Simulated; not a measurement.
Input

```yaml
crystal:
  lattice:
    - [-1.5461974721, 1.5461974721, 1.5461974721]
    - [1.5461974721, -1.5461974721, 1.5461974721]
    - [1.5461974721, 1.5461974721, -1.5461974721]
  atoms:
    - { symbol: P, position: [0.0, 0.0, 0.0] }
hamiltonian:
  xc: pbesol
  pseudopotentials:
    kind: paw
    paw:
      P: "pseudopotentials/P.paw"
basis:
  ecutwfc: 420
  fft_grid_basis: typed
kpoints:
  mp_grid: { grid: [16, 16, 16], shift: [0, 0, 0] }
magnetization:
  spin_polarized: false
scf:
  occupations: { method: fermi_dirac, width: 0.1 }
  lower_state_search: "off"
output:
  stress: true
  write_density: true
  write_potential: true
  elf: true
  volumetric_format: npy
```

Terminal output

```
Warning: the record states the generating functional pbe (its physics header spells it `PBE`), which answers neither for hamiltonian.xc's functional nor for the pbesol family's — results may be inconsistent (PPs are generated against a specific XC)
Engine: dft, aarch64-unknown-linux-gnu
Pseudopotentials: kind: paw
Pseudopotential: P, paw, valence charge 5, recommended cutoff 420 eV (normal) 
Functional definition: PBEsol
  exchange = pbesol_x
  correlation = pbesol_c
Crystal: 1 atoms, lattice volume = 14.786 Å³
Basis set: ecut = 420 eV, 321 PW (Γ)
Bands: 7, of which v1, the nominal top of the filled ones, is band 3 counted from 1 (2 counted from 0)
Symmetry: 48 space group operations
Space group: Im-3m (ITA 229), of the structure as read, at distance tolerance 2.5e-5 Å
k-points: 145 of 4096
Non-local potential: P, projectors of the file, l = 0: 2, l = 1: 2, l = 2: 2
PAW form: soft (Blöchl's): semilocal exchange-correlation on the pseudo side does not see the compensation charge
PAW frozen core: P, regenerated for the run's functional, and the local potential with it (the file was generated under x = pbe(κ = 0.804, μ = 0.2195149727645171), c = pbe(β = 0.06672455060314922))
PAW one-centre angular grid: P, 110 points (default); XC on 64 Gauss nodes
Initial density: superposition of atomic densities (neutral atoms: chi_scale 0, normalization atom), corrected by the library's trained network
Initial wavefunctions: pseudopotential atomic-orbital guess
Functional: x = pbesol(κ = 0.804, μ = 0.12345679012345678), c = pbesol(β = 0.046)
SCF iter   1: F=—  HF=-739.485653 eV  |F-HF|=—  |Δ(HF+E_count)|=         —  Δρ=1.99e-3  dr2=3.45e-4  ethr=1.77e-3  ⟨swp⟩=6.4  Hψ=9797  notcnv=0
SCF iter   2: F=—  HF=-739.485662 eV  |F-HF|=—  |Δ(HF+E_count)|=   9.47e-6  Δρ=1.01e-3  dr2=8.73e-5  ethr=6.90e-6  ⟨swp⟩=2.0  Hψ=2396  notcnv=0
SCF iter   3: F=—  HF=-739.485662 eV  |F-HF|=—  |Δ(HF+E_count)|=   7.73e-8  Δρ=1.85e-4  dr2=5.14e-6  ethr=1.75e-6  ⟨swp⟩=2.1  Hψ=1365  notcnv=0
SCF iter   4: F=—  HF=-739.485660 eV  |F-HF|=—  |Δ(HF+E_count)|=   2.44e-6  Δρ=5.54e-5  dr2=4.48e-7  ethr=1.03e-7  ⟨swp⟩=2.0  Hψ=1354  notcnv=0
iter 5 did not close the SCF: its close was put off for the readings that it lacked (scf_convergence_deferred on its scf_iter line)
SCF iter   5: F=-739.485660 eV  HF=-739.485660 eV  |F-HF|=1.17e-8  |Δ(HF+E_count)|=   2.15e-7  Δρ=1.10e-5  dr2=1.83e-8  ethr=8.97e-9  ⟨swp⟩=2.0  Hψ=1357  notcnv=0
SCF iter   6: F=-739.485660 eV  HF=-739.485660 eV  |F-HF|=1.27e-10  |Δ(HF+E_count)|=   9.07e-9  Δρ=1.15e-6  dr2=2.02e-10  ethr=3.66e-10  ⟨swp⟩=6.1  Hψ=6107  notcnv=0
SCF 1 converged in 6 iterations: F = -739.485660 eV  dr2 = 2.02e-10
SCF converged after 6 iterations
Free energy (F): -739.485660 eV
Harris-Foulkes:  -739.485660 eV  (|F-HF|=1.27e-10)
Internal energy: -739.468456 eV  (E = F + TS)
E sigma→0 (E₀):  -739.477058 eV
Entropy (-TS):   -0.017204 eV (-17.204 meV/atom)
Fermi energy:    10.715331 eV
--- Per-component energies (eV) ---
  E_band       = 22.085588
  E_kinetic    = 68.876249
  E_local      = -18.507534  (includes V_loc(G=0)·N_el)
  E_nonlocal   = 33.547090
  E_hartree    = 3.040810
  E_xc         = -60.712698
  E_vxc        = -60.396207  (∫ρ·V_xc dr)
  E_paw        = -553.933689  (= ΣΔE_a)
  E_vpaw       = -7.515592  (= ΣTr[D̂ρ^β])
  E_aug_tail   = 0.000004  (compensation charges beyond the density's cutoff)
  E_ewald      = -211.824785
  E_core_change = 0.046096  (= ΣΔE_core)
  E_smearing   = -0.017204  (= −TS)
  E_closure    = 0.000000  (closes the sum)
  Σ components = -739.485660   (vs F -739.485660, Δ=0.00e0)
--- Stress (GPa, compression-positive) ---
       -7.306358      -0.000000      -0.000000
       -0.000000      -7.306358      -0.000000
       -0.000000       0.000000      -7.306358
  P = ⅓ Tr σ = -7.3064 GPa (-73.064 kbar)
--- Band table (eV; the first three rows and the last of 145) ---
  k-point 0: bands = ["-5.3022", "17.5702", "17.5702", "17.5702", "22.4608", "22.4608", "22.4608"]
  k-point 1: bands = ["-5.1881", "16.8346", "17.1683", "17.5002", "22.1434", "22.5744", "23.0544"]
  k-point 2: bands = ["-4.8465", "15.0753", "16.3156", "17.2998", "21.3892", "22.2954", "24.4786"]
  k-point 144: bands = ["6.3131", "8.2312", "8.2312", "8.2312", "13.2496", "13.2496", "33.0948"]
```

The PBEsol equation of state behind this needed 0.76 s of wall time on 2 threads (processor not recorded). The program was a development build.
